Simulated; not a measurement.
## PtSb (rocksalt structure)

Computed with an electronic-structure code (plane waves, PAW, 420 eV cutoff): PBE, scalar-relativistic, no spin polarisation, Γ-centred 12×12×12 mesh, 0.05 eV Gaussian smearing. The datasets are the program's generated set soft_2.

```xyz
2
Lattice="0.0000 2.7747 2.7747 2.7747 0.0000 2.7747 2.7747 2.7747 0.0000" Properties=species:S:1:pos:R:3 pbc="T T T"
Pt    2.7747    2.7747    2.7747
Sb    0.0000    0.0000    0.0000
```

This is a trial structure; measured cells of the compound in the Crystallography Open Database are in space group P63/mmc.

Path: Γ–X–U | K–Γ–L–W–X, with Γ = (0.000, 0.000, 0.000), X = (0.500, 0.000, 0.500), U = (0.625, 0.250, 0.625), K = (0.375, 0.375, 0.750), L = (0.500, 0.500, 0.500), W = (0.500, 0.250, 0.750) in reciprocal vectors of the calculation's cell.

Question: Is it a metal or an insulator, and if it has a gap, where are the band edges on this path?

Answer: A metal: bands cross the Fermi level.

Bands as a text map, energy in eV from the Fermi level (dashes), each leg drawn with the same width:
```
  5.57 |                   *     * *  ***               
  5.14 | *                *         *    **      *      
  4.71 |*  *                  ***    * **               
  4.29 |                 * *          ***         *     
  3.86 |                * *          *  *               
  3.43 |              **            *    *              
  3.00 |             *      *            *         *    
  2.57 |    *       *    *         *      *             
  2.14 |           *         *    *       *         *   
  1.71 |          *              *                      
  1.29 |**       *      *    ****          *         *  
  0.86 | ********     **    * *                       **
  0.43 |     *       *     *     *          *           
  0.00 |----*-------*-----*--*--------------*-----------
 -0.43 |     *     *        *                *          
 -0.86 |      *   *      *        *          ******     
 -1.29 |       *************       *          *  *******
 -1.71 |       **   ****            *         *****  ***
 -2.14 |       *********             *******************
 -2.57 |     ***   *********        **********         *
 -3.00 |******* ***        *********                 ** 
 -3.43 | ***       **       *** **                  *   
 -3.86 |  * *******  ***   **     **               *****
 -4.29 |           **   *****      ***    **********    
 -4.71 |   *  **********   *          *****   **********
 -5.14 |    **        **            *        *          
 -5.57 |                * *                 *           
 -6.00 |                 *           *     *            
        Γ      X      UK       Γ       L       W       X
```

With 33 valence electrons in the calculation's cell and no magnetic order, the bands, two electrons each, can't all be full or empty: band theory demands a metal. (Only strong correlation, outside this picture, could make a Mott insulator of it.)

Scalar-relativistic only: spin–orbit splittings of the heavy atoms' levels are missing. Spin polarisation wasn't tried.

Cost: the PBE single point behind this (2 atoms in its input) took 11 s of wall time on 2 threads of Arm Neoverse V2, with a peak memory of 0.39 GiB. The command was `dft run input.yaml --threads 2 --pin off --max-ram 2662MiB --backend cpu --events-out ev --progress --plain --runs-dir out`. The host was shared with other jobs. The program was a development build.
